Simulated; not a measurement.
## Relaxing Hf3Cl

Computed with an electronic-structure code, DFT PBE, scalar-relativistic, plane waves, PAW. Cutoff 420 eV, Γ-centred k mesh, Gaussian smearing, no spin polarisation in the final step.

The start puts Hf3Cl on the Li3N structure type (P6/mmm, No. 191), with Cl in place of N, Hf in place of Li, at a guessed volume.

```xyz
4
Lattice="4.5926 0.0000 0.0000 -2.2963 3.9773 0.0000 0.0000 0.0000 4.8470" Properties=species:S:1:pos:R:3 pbc="T T T"
Hf    0.0000    0.0000    2.4235
Hf    0.0000    2.6515    0.0000
Hf    2.2963    1.3258    0.0000
Cl    0.0000    0.0000    0.0000
```

Steps on the 6×6×4 mesh (4 atoms). 5 of 5 steps are shown, and the free energy counts from the last. Trial steps that were taken back and renewals of the plane-wave basis can be among the rows.

| step | ΔF (meV/atom) | V (Å³/atom) | P (GPa) |
| --- | --- | --- | --- |
| 1 | 156.9 | 22.13 | 7.01 |
| 2 | 33.7 | 23.93 | 1.22 |
| 3 | 1.9 | 24.56 | 0.38 |
| 4 | 0.9 | 24.62 | 0.02 |
| 5 | 0.0 | 24.62 | 0.05 |

A final relaxation ran on a 12×12×10 mesh. The relaxed crystal, P6/mmm (No. 191):

```
Hf Cl
1.0
     4.96640    0.00000    0.00000
    -2.48320    4.30103    0.00000
     0.00000    0.00000    4.61701
Hf Cl
3 1
Direct
  0.00000 0.00000 0.50000
  0.33333 0.66667 0.00000
  0.66667 0.33333 0.00000
  0.00000 0.00000 0.00000
```

```json
{
  "Volume per atom": "24.66 Å³",
  "Density": "9.61 g/cm³",
  "Energy over the elements": "0.79 eV/atom",
  "Gap on the 12×12×10 mesh": "0 eV (a metal)"
}
```

Energies over the elements count from the elements' standard structures at the same level (Cl₂ as a molecule), with no empirical corrections.

The final run used a 12×12×10 mesh on its 4-atom cell and 0.10 eV smearing. For metals, differences of a few meV/atom aren't resolved. Spin–orbit coupling is left out.

Symmetry constrained the relaxation, so the result can be a saddle point.

Cost: 3 runs of about 2.1 core-minutes in all, on Intel Xeon Platinum 8488C (Sapphire Rapids) (shared hosts).